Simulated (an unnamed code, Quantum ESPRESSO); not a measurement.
# Ni(111), 4 layers, one monolayer of N on fcc sites against a metal electrode, part 3 of 7

How does the Fermi level of Ni(111), 4 layers, one monolayer of N on fcc sites move as charge is added against a counter-electrode?

Quantum ESPRESSO 7.5; plane-wave DFT, PBE, GBRV ultrasoft pseudopotentials; geometry by the unnamed code with PAW datasets.

So far. Step 2 (Relaxation with the unnamed code): The relaxation lowers the energy by 70 meV an atom. Held were the atoms numbered 1 and 2; the forces quoted are those on the free ones. Step 3 (SCF with pw.x: charge -0.0161 e): More iterations help only where the error still falls; otherwise the mixing, the start or the set-up has to change.

### 5. Self-consistent run

q2.in reads:

```
&control
  prefix = 'q2'
  outdir = './out'
  pseudo_dir = './pseudo'
  calculation = 'scf'
  tprnfor = .true.
/
&system
  ibrav = 0
  nat = 5
  ntyp = 2
  ecutwfc = 40
  ecutrho = 200
  occupations = 'smearing'
  smearing = 'mv'
  degauss = 0.02
  assume_isolated = 'esm'
  esm_bc = 'bc3'
  tot_charge = 0.0
  nspin = 2
  starting_magnetization(1) = 0.12
/
&electrons
  conv_thr = 1e-08
  mixing_beta = 0.4
  electron_maxstep = 120
  mixing_mode = 'local-TF'
  startingpot = 'file'
/
ATOMIC_SPECIES
  Ni  58.6934  ni_pbe_v1.4.uspp.F.UPF
  N   14.0070  n_pbe_v1.2.uspp.F.UPF
CELL_PARAMETERS angstrom
  2.48901586975992 0.00000000000000 0.00000000000000
  1.24450793487996 2.15555097363471 0.00000000000000
  0.00000000000000 0.00000000000000 24.09681884260000
ATOMIC_POSITIONS crystal
  Ni  -0.000000000000 -0.000000000000 -0.054347409193
  Ni  0.333333333333 0.333333333333 0.029990401607
  Ni  0.666666666667 0.666666666667 0.114009352321
  Ni  -0.000000000000 -0.000000000000 0.202958749401
  N   0.333333333333 0.333333333333 0.248638615455
K_POINTS automatic
  12 12 1 0 0 0
```

Command:

```console
$ cp -r out/q1.save out/q2.save
$ OMP_NUM_THREADS=1 mpirun -n 4 pw.x -nk 4 -in q2.in > q2.out
```

What it wrote:

```text
[banner, memory and clock lines left out]
Program PWSCF v.7.5 starts
[...]
Message from routine setup:
[...]
number of electrons       =        77.00
     number of Kohn-Sham states=           47
     kinetic-energy cutoff     =      40.0000  Ry
     charge density cutoff     =     200.0000  Ry
[...]
number of k points=    19  Marzari-Vanderbilt smearing, width (Ry)=  0.0200
[...]
Dense  grid:    41797 G-vectors     FFT dimensions: (  24,  24, 216)
[...]
The initial density is read from file :
[...]
negative rho (up, down):  4.160E-04 5.039E-04
     Starting wfcs are   56 randomized atomic wfcs
[...]
negative rho (up, down):  3.730E-04 4.146E-04
[...]
estimated scf accuracy    <       2.46457846 Ry
     total magnetization       =     1.36 Bohr mag/cell
     absolute magnetization    =     1.81 Bohr mag/cell
[...]
negative rho (up, down):  4.671E-04 4.862E-04
[...]
estimated scf accuracy    <       1.78048088 Ry
     total magnetization       =     2.28 Bohr mag/cell
     absolute magnetization    =     2.58 Bohr mag/cell
[...]
negative rho (up, down):  5.629E-04 5.700E-04
[...]
estimated scf accuracy    <       0.97146990 Ry
     total magnetization       =     1.61 Bohr mag/cell
     absolute magnetization    =     2.16 Bohr mag/cell
[...]
negative rho (up, down):  6.100E-04 6.094E-04
[...]
estimated scf accuracy    <       0.06504463 Ry
     total magnetization       =     1.69 Bohr mag/cell
     absolute magnetization    =     2.22 Bohr mag/cell
[...]
negative rho (up, down):  6.309E-04 6.297E-04
[...]
estimated scf accuracy    <       0.02573812 Ry
     total magnetization       =     1.71 Bohr mag/cell
     absolute magnetization    =     2.24 Bohr mag/cell
[...]
negative rho (up, down):  5.962E-04 6.032E-04
[...]
estimated scf accuracy    <       0.00200809 Ry
     total magnetization       =     1.76 Bohr mag/cell
     absolute magnetization    =     2.27 Bohr mag/cell
[...]
negative rho (up, down):  4.705E-04 4.982E-04
[...]
estimated scf accuracy    <       0.00478407 Ry
     total magnetization       =     1.79 Bohr mag/cell
     absolute magnetization    =     2.29 Bohr mag/cell
[...]
negative rho (up, down):  2.704E-04 3.236E-04
[...]
estimated scf accuracy    <       0.00513832 Ry
     total magnetization       =     1.81 Bohr mag/cell
     absolute magnetization    =     2.30 Bohr mag/cell
[...]
negative rho (up, down):  1.539E-04 2.150E-04
[...]
estimated scf accuracy    <       0.00261933 Ry
     total magnetization       =     1.81 Bohr mag/cell
     absolute magnetization    =     2.31 Bohr mag/cell
[...]
negative rho (up, down):  1.200E-04 1.816E-04
[...]
estimated scf accuracy    <       0.00059670 Ry
     total magnetization       =     1.81 Bohr mag/cell
     absolute magnetization    =     2.31 Bohr mag/cell
[...]
negative rho (up, down):  1.266E-04 1.918E-04
[...]
estimated scf accuracy    <       0.00005280 Ry
     total magnetization       =     1.80 Bohr mag/cell
     absolute magnetization    =     2.31 Bohr mag/cell
[...]
negative rho (up, down):  1.392E-04 2.067E-04
[...]
estimated scf accuracy    <       0.00002183 Ry
     total magnetization       =     1.80 Bohr mag/cell
     absolute magnetization    =     2.30 Bohr mag/cell
[...]
negative rho (up, down):  1.982E-04 2.759E-04
[...]
estimated scf accuracy    <       0.00002503 Ry
     total magnetization       =     1.80 Bohr mag/cell
     absolute magnetization    =     2.30 Bohr mag/cell
[...]
negative rho (up, down):  2.149E-04 2.934E-04
[...]
estimated scf accuracy    <       0.00003640 Ry
     total magnetization       =     1.79 Bohr mag/cell
     absolute magnetization    =     2.30 Bohr mag/cell
[...]
negative rho (up, down):  2.021E-04 2.801E-04
[...]
estimated scf accuracy    <       0.00009429 Ry
     total magnetization       =     1.79 Bohr mag/cell
     absolute magnetization    =     2.30 Bohr mag/cell
[...]
negative rho (up, down):  2.006E-04 2.768E-04
[...]
estimated scf accuracy    <       0.00006957 Ry
     total magnetization       =     1.79 Bohr mag/cell
     absolute magnetization    =     2.30 Bohr mag/cell
[...]
negative rho (up, down):  2.000E-04 2.762E-04
[...]
estimated scf accuracy    <       0.00019216 Ry
     total magnetization       =     1.79 Bohr mag/cell
     absolute magnetization    =     2.30 Bohr mag/cell
[...]
negative rho (up, down):  2.066E-04 2.840E-04
[...]
estimated scf accuracy    <       0.00019327 Ry
     total magnetization       =     1.79 Bohr mag/cell
     absolute magnetization    =     2.30 Bohr mag/cell
[...]
negative rho (up, down):  2.058E-04 2.834E-04
[...]
estimated scf accuracy    <       0.00008499 Ry
     total magnetization       =     1.79 Bohr mag/cell
     absolute magnetization    =     2.30 Bohr mag/cell
[...]
negative rho (up, down):  1.914E-04 2.672E-04
[...]
estimated scf accuracy    <       0.00005781 Ry
     total magnetization       =     1.79 Bohr mag/cell
     absolute magnetization    =     2.30 Bohr mag/cell
[...]
negative rho (up, down):  2.049E-04 2.818E-04
[...]
estimated scf accuracy    <       0.00004998 Ry
     total magnetization       =     1.79 Bohr mag/cell
     absolute magnetization    =     2.30 Bohr mag/cell
[...]
negative rho (up, down):  2.073E-04 2.834E-04
[...]
estimated scf accuracy    <       0.00007241 Ry
     total magnetization       =     1.79 Bohr mag/cell
     absolute magnetization    =     2.30 Bohr mag/cell
[...]
negative rho (up, down):  2.108E-04 2.875E-04
[...]
estimated scf accuracy    <       0.00009992 Ry
     total magnetization       =     1.79 Bohr mag/cell
     absolute magnetization    =     2.30 Bohr mag/cell
[...]
negative rho (up, down):  2.080E-04 2.868E-04
[...]
estimated scf accuracy    <       0.00009363 Ry
     total magnetization       =     1.79 Bohr mag/cell
     absolute magnetization    =     2.30 Bohr mag/cell
[...]
negative rho (up, down):  2.218E-04 3.010E-04
[...]
estimated scf accuracy    <       0.00001847 Ry
     total magnetization       =     1.79 Bohr mag/cell
     absolute magnetization    =     2.30 Bohr mag/cell
[...]
negative rho (up, down):  2.841E-04 3.673E-04
[...]
estimated scf accuracy    <       0.00000516 Ry
     total magnetization       =     1.79 Bohr mag/cell
     absolute magnetization    =     2.30 Bohr mag/cell
[...]
negative rho (up, down):  3.582E-04 4.436E-04
[...]
estimated scf accuracy    <       0.00000685 Ry
     total magnetization       =     1.80 Bohr mag/cell
     absolute magnetization    =     2.31 Bohr mag/cell
[...]
negative rho (up, down):  3.718E-04 4.575E-04
[...]
estimated scf accuracy    <       0.00000097 Ry
     total magnetization       =     1.80 Bohr mag/cell
     absolute magnetization    =     2.31 Bohr mag/cell
[...]
negative rho (up, down):  3.913E-04 4.792E-04
[...]
estimated scf accuracy    <       0.00000275 Ry
     total magnetization       =     1.80 Bohr mag/cell
     absolute magnetization    =     2.31 Bohr mag/cell
[...]
negative rho (up, down):  4.051E-04 4.928E-04
[...]
estimated scf accuracy    <       0.00000227 Ry
     total magnetization       =     1.80 Bohr mag/cell
     absolute magnetization    =     2.31 Bohr mag/cell
[...]
negative rho (up, down):  4.198E-04 5.081E-04
[...]
estimated scf accuracy    <       0.00000011 Ry
     total magnetization       =     1.80 Bohr mag/cell
     absolute magnetization    =     2.31 Bohr mag/cell
[...]
negative rho (up, down):  4.203E-04 5.088E-04
[...]
estimated scf accuracy    <       0.00000015 Ry
     total magnetization       =     1.80 Bohr mag/cell
     absolute magnetization    =     2.31 Bohr mag/cell
[...]
negative rho (up, down):  4.223E-04 5.108E-04
[...]
estimated scf accuracy    <       0.00000008 Ry
     total magnetization       =     1.80 Bohr mag/cell
     absolute magnetization    =     2.31 Bohr mag/cell
[...]
negative rho (up, down):  4.202E-04 5.089E-04
[...]
the Fermi energy is    -7.5023 ev
!    total energy              =   -1393.04721741 Ry
     estimated scf accuracy    <          9.6E-09 Ry
     smearing contrib. (-TS)   =       0.00030840 Ry
     internal energy E=F+TS    =   -1393.04752581 Ry
[...]
one-electron contribution = -126864.79929875 Ry
     hartree contribution      =   63411.57042150 Ry
     xc contribution           =    -147.40269651 Ry
     ewald contribution        =   62207.58404794 Ry
     total magnetization       =     1.80 Bohr mag/cell
     absolute magnetization    =     2.31 Bohr mag/cell
     convergence has been achieved in  34 iterations
     negative rho (up, down):  4.202E-04 5.089E-04
[...]
Total force =     0.011803     Total SCF correction =     0.001001
[...]
```

Read from the output:

| Quantity | Value |
| --- | --- |
| Fermi energy | -7.502 eV |
| site moments | 0.7284, 0.7073, 0.5359, -0.0204, -0.0439 μB |
| vacuum line at the lower end of the cell, over the Fermi level | 5.075 eV |
| slope of the potential above | 6.75e-5 eV/Å |
| vacuum line at the upper end of the cell, over the Fermi level | 7.502 eV |

The run needed 34 iterations to bring the estimated error under 1e-08 Ry. The cell keeps a moment of 1.8 μB.

The electrode's potential over the Fermi level goes from 6.086 to 7.502 eV, the far face's from 5.066 to 5.075 eV.

### 6. SCF with pw.x: charge 0.008 e

q3.in, as its differences from the input of step 5:

```diff
@@ -1,3 +1,3 @@
 &control
-  prefix = 'q2'
+  prefix = 'q3'
   outdir = './out'
@@ -18,3 +18,3 @@
   esm_bc = 'bc3'
-  tot_charge = 0.0
+  tot_charge = 0.008
   nspin = 2
```

Command:

```console
$ cp -r out/q2.save out/q3.save
$ OMP_NUM_THREADS=1 mpirun -n 4 pw.x -nk 4 -in q3.in > q3.out
```

What it wrote:

```text
[banner, memory and clock lines left out]
Program PWSCF v.7.5 starts
[...]
Message from routine setup:
[...]
number of electrons       =        76.99
     number of Kohn-Sham states=           46
     kinetic-energy cutoff     =      40.0000  Ry
     charge density cutoff     =     200.0000  Ry
[...]
number of k points=    19  Marzari-Vanderbilt smearing, width (Ry)=  0.0200
[...]
Dense  grid:    41797 G-vectors     FFT dimensions: (  24,  24, 216)
[...]
The initial density is read from file :
[...]
negative rho (up, down):  4.202E-04 5.089E-04
     Starting wfcs are   56 randomized atomic wfcs
[...]
negative rho (up, down):  3.552E-04 4.019E-04
[...]
estimated scf accuracy    <       2.48121773 Ry
     total magnetization       =     1.35 Bohr mag/cell
     absolute magnetization    =     1.81 Bohr mag/cell
[...]
negative rho (up, down):  4.428E-04 4.642E-04
[...]
estimated scf accuracy    <       1.66892936 Ry
     total magnetization       =     2.26 Bohr mag/cell
     absolute magnetization    =     2.57 Bohr mag/cell
[...]
negative rho (up, down):  5.323E-04 5.396E-04
[...]
estimated scf accuracy    <       0.94201458 Ry
     total magnetization       =     1.62 Bohr mag/cell
     absolute magnetization    =     2.17 Bohr mag/cell
[...]
negative rho (up, down):  5.837E-04 5.845E-04
[...]
estimated scf accuracy    <       0.08337944 Ry
     total magnetization       =     1.67 Bohr mag/cell
     absolute magnetization    =     2.22 Bohr mag/cell
[...]
negative rho (up, down):  6.015E-04 6.022E-04
[...]
estimated scf accuracy    <       0.02801723 Ry
     total magnetization       =     1.70 Bohr mag/cell
     absolute magnetization    =     2.24 Bohr mag/cell
[...]
negative rho (up, down):  5.738E-04 5.839E-04
[...]
estimated scf accuracy    <       0.00192408 Ry
     total magnetization       =     1.76 Bohr mag/cell
     absolute magnetization    =     2.27 Bohr mag/cell
[...]
negative rho (up, down):  4.563E-04 4.872E-04
[...]
estimated scf accuracy    <       0.00453219 Ry
     total magnetization       =     1.78 Bohr mag/cell
     absolute magnetization    =     2.29 Bohr mag/cell
[...]
negative rho (up, down):  2.769E-04 3.301E-04
[...]
estimated scf accuracy    <       0.00544714 Ry
     total magnetization       =     1.81 Bohr mag/cell
     absolute magnetization    =     2.30 Bohr mag/cell
[...]
negative rho (up, down):  1.534E-04 2.148E-04
[...]
estimated scf accuracy    <       0.00312554 Ry
     total magnetization       =     1.81 Bohr mag/cell
     absolute magnetization    =     2.31 Bohr mag/cell
[...]
negative rho (up, down):  1.226E-04 1.848E-04
[...]
estimated scf accuracy    <       0.00050856 Ry
     total magnetization       =     1.80 Bohr mag/cell
     absolute magnetization    =     2.31 Bohr mag/cell
[...]
negative rho (up, down):  1.356E-04 2.015E-04
[...]
estimated scf accuracy    <       0.00005687 Ry
     total magnetization       =     1.80 Bohr mag/cell
     absolute magnetization    =     2.31 Bohr mag/cell
[...]
negative rho (up, down):  1.510E-04 2.213E-04
[...]
estimated scf accuracy    <       0.00007930 Ry
     total magnetization       =     1.79 Bohr mag/cell
     absolute magnetization    =     2.31 Bohr mag/cell
[...]
negative rho (up, down):  2.243E-04 3.024E-04
[...]
estimated scf accuracy    <       0.00002715 Ry
     total magnetization       =     1.79 Bohr mag/cell
     absolute magnetization    =     2.30 Bohr mag/cell
[...]
negative rho (up, down):  2.096E-04 2.878E-04
[...]
estimated scf accuracy    <       0.00023395 Ry
     total magnetization       =     1.78 Bohr mag/cell
     absolute magnetization    =     2.31 Bohr mag/cell
[...]
negative rho (up, down):  2.306E-04 3.112E-04
[...]
estimated scf accuracy    <       0.00011648 Ry
     total magnetization       =     1.79 Bohr mag/cell
     absolute magnetization    =     2.31 Bohr mag/cell
[...]
negative rho (up, down):  2.369E-04 3.184E-04
[...]
estimated scf accuracy    <       0.00010396 Ry
     total magnetization       =     1.78 Bohr mag/cell
     absolute magnetization    =     2.31 Bohr mag/cell
[...]
negative rho (up, down):  2.270E-04 3.083E-04
[...]
estimated scf accuracy    <       0.00010772 Ry
     total magnetization       =     1.78 Bohr mag/cell
     absolute magnetization    =     2.31 Bohr mag/cell
[...]
negative rho (up, down):  2.598E-04 3.443E-04
[...]
estimated scf accuracy    <       0.00004644 Ry
     total magnetization       =     1.79 Bohr mag/cell
     absolute magnetization    =     2.31 Bohr mag/cell
[...]
negative rho (up, down):  3.258E-04 4.133E-04
[...]
estimated scf accuracy    <       0.00003025 Ry
     total magnetization       =     1.79 Bohr mag/cell
     absolute magnetization    =     2.31 Bohr mag/cell
[...]
negative rho (up, down):  3.280E-04 4.156E-04
[...]
estimated scf accuracy    <       0.00000539 Ry
     total magnetization       =     1.79 Bohr mag/cell
     absolute magnetization    =     2.31 Bohr mag/cell
[...]
negative rho (up, down):  3.262E-04 4.138E-04
[...]
estimated scf accuracy    <       0.00000517 Ry
     total magnetization       =     1.79 Bohr mag/cell
     absolute magnetization    =     2.31 Bohr mag/cell
[...]
negative rho (up, down):  3.345E-04 4.222E-04
[...]
estimated scf accuracy    <       0.00000589 Ry
     total magnetization       =     1.79 Bohr mag/cell
     absolute magnetization    =     2.31 Bohr mag/cell
[...]
negative rho (up, down):  3.473E-04 4.351E-04
[...]
estimated scf accuracy    <       0.00000527 Ry
     total magnetization       =     1.79 Bohr mag/cell
     absolute magnetization    =     2.31 Bohr mag/cell
[...]
negative rho (up, down):  3.441E-04 4.322E-04
[...]
estimated scf accuracy    <       0.00001175 Ry
     total magnetization       =     1.79 Bohr mag/cell
     absolute magnetization    =     2.31 Bohr mag/cell
[...]
negative rho (up, down):  3.515E-04 4.397E-04
[...]
estimated scf accuracy    <       0.00000836 Ry
     total magnetization       =     1.79 Bohr mag/cell
     absolute magnetization    =     2.31 Bohr mag/cell
[...]
negative rho (up, down):  3.821E-04 4.706E-04
[...]
estimated scf accuracy    <       0.00000149 Ry
     total magnetization       =     1.79 Bohr mag/cell
     absolute magnetization    =     2.31 Bohr mag/cell
[...]
negative rho (up, down):  3.737E-04 4.622E-04
[...]
estimated scf accuracy    <       0.00000241 Ry
     total magnetization       =     1.79 Bohr mag/cell
     absolute magnetization    =     2.31 Bohr mag/cell
[...]
negative rho (up, down):  4.020E-04 4.913E-04
[...]
estimated scf accuracy    <       0.00000034 Ry
     total magnetization       =     1.79 Bohr mag/cell
     absolute magnetization    =     2.31 Bohr mag/cell
[...]
negative rho (up, down):  4.073E-04 4.966E-04
[...]
estimated scf accuracy    <       0.00000022 Ry
     total magnetization       =     1.79 Bohr mag/cell
     absolute magnetization    =     2.31 Bohr mag/cell
[...]
negative rho (up, down):  4.198E-04 5.090E-04
[...]
estimated scf accuracy    <       0.00000030 Ry
     total magnetization       =     1.79 Bohr mag/cell
     absolute magnetization    =     2.31 Bohr mag/cell
[...]
negative rho (up, down):  4.216E-04 5.109E-04
[...]
estimated scf accuracy    <       0.00000010 Ry
     total magnetization       =     1.79 Bohr mag/cell
     absolute magnetization    =     2.31 Bohr mag/cell
[...]
negative rho (up, down):  4.237E-04 5.131E-04
[...]
the Fermi energy is    -8.9225 ev
!    total energy              =   -1393.04239174 Ry
     estimated scf accuracy    <          7.5E-09 Ry
     smearing contrib. (-TS)   =       0.00035201 Ry
     internal energy E=F+TS    =   -1393.04274375 Ry
[...]
one-electron contribution = -126856.74159671 Ry
     hartree contribution      =   63403.51165405 Ry
     xc contribution           =    -147.39684903 Ry
     ewald contribution        =   62207.58404794 Ry
     total magnetization       =     1.79 Bohr mag/cell
     absolute magnetization    =     2.31 Bohr mag/cell
     convergence has been achieved in  32 iterations
     negative rho (up, down):  4.237E-04 5.131E-04
[...]
Total force =     0.011750     Total SCF correction =     0.000630
[...]
```

Read from the output:

| Quantity | Value |
| --- | --- |
| Fermi energy | -8.922 eV |
| magnetization | 1.79 μB |
| site moments | 0.7283, 0.7077, 0.534, -0.0213, -0.0458 μB |
| vacuum line at the lower end of the cell, over the Fermi level | 5.066 eV |
| slope of the potential above | 0.2689 eV/Å |
| vacuum line at the upper end of the cell, over the Fermi level | 8.922 eV |

The electrode's potential over the Fermi level goes from 7.502 to 8.922 eV, the far face's from 5.075 to 5.066 eV.

[end of part 3 of 7]

[Logs are printed without paths, hosts, clocks, repeated set-up lines and the standing remarks that a program may print on its own settings, such as how far it seeks lower states.]

[Hosts, paths, dates, database ids (printed as entryN), source tags and the programs' standing remarks are cut or masked in the printed files.]

[Maps of the electrostatic potential energy from the unnamed code leave out the sawtooth potential of an applied field or a dipole correction, so their vacuum need not be flat; planar profiles and work functions include it.]
